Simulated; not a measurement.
The calculation used DFT PBE, scalar-relativistic, plane waves, PAW. Settings: cutoff 420 eV, Γ-centred meshes spaced at most about 0.3 Å⁻¹ (2π included), Gaussian smearing. No spin polarisation.

All energies are static (0 K, no zero-point motion).

Two relaxed structures of Be3Zn2Se5:

A.

```yaml
crystal:
  lattice:
    - [-1.89968, 1.89968, 13.65553]
    - [1.89968, -1.89968, 13.65553]
    - [1.89968, 1.89968, -13.65553]
  atoms:
    - { symbol: Be, position: [0.00000, 0.00000, 0.00000] }
    - { symbol: Be, position: [0.59212, 0.59212, 0.00000] }
    - { symbol: Be, position: [0.40788, 0.40788, 0.00000] }
    - { symbol: Zn, position: [0.19397, 0.19397, 0.00000] }
    - { symbol: Zn, position: [0.80603, 0.80603, 0.00000] }
    - { symbol: Se, position: [0.63742, 0.13742, 0.50000] }
    - { symbol: Se, position: [0.25000, 0.75000, 0.50000] }
    - { symbol: Se, position: [0.86258, 0.36258, 0.50000] }
    - { symbol: Se, position: [0.45400, 0.95400, 0.50000] }
    - { symbol: Se, position: [0.04600, 0.54600, 0.50000] }
```

B.

```yaml
crystal:
  lattice:
    - [-1.90045, 1.90045, 13.63814]
    - [1.90045, -1.90045, 13.63814]
    - [1.90045, 1.90045, -13.63814]
  atoms:
    - { symbol: Be, position: [0.50000, 0.50000, 0.00000] }
    - { symbol: Be, position: [0.70384, 0.70384, 0.00000] }
    - { symbol: Be, position: [0.29616, 0.29616, 0.00000] }
    - { symbol: Zn, position: [0.89798, 0.89798, 0.00000] }
    - { symbol: Zn, position: [0.10202, 0.10202, 0.00000] }
    - { symbol: Se, position: [0.45456, 0.95456, 0.50000] }
    - { symbol: Se, position: [0.04544, 0.54544, 0.50000] }
    - { symbol: Se, position: [0.65857, 0.15857, 0.50000] }
    - { symbol: Se, position: [0.25000, 0.75000, 0.50000] }
    - { symbol: Se, position: [0.84143, 0.34143, 0.50000] }
```

Problem. Which placement of the atoms is lower in energy, and by how much?

Solution. They are level within the accuracy (1 meV/atom apart, with B the lower in these runs). The two share one framework of sites and differ in which element sits where. A has Be and Zn ordered on zinc blende sites, space group I-4m2 (No. 119), 19.7 Å³/atom and a gap of 2.36 eV on its mesh; B has Be and Zn ordered on zinc blende sites, space group I-4m2 (No. 119), 19.7 Å³/atom and a gap of 2.48 eV. Counting Se atoms around Be and Zn (those within 1.25 times the shortest such distance or 1.15 times the sum of covalent radii, 1.27 where that leaves under three), A and B both have Be 4, Zn 4. Both come from invented guesses. Shaken at random and relaxed again, A came back. Shaken at random and relaxed again, B came back.

Kohn–Sham gaps at this level usually fall short of measured ones.
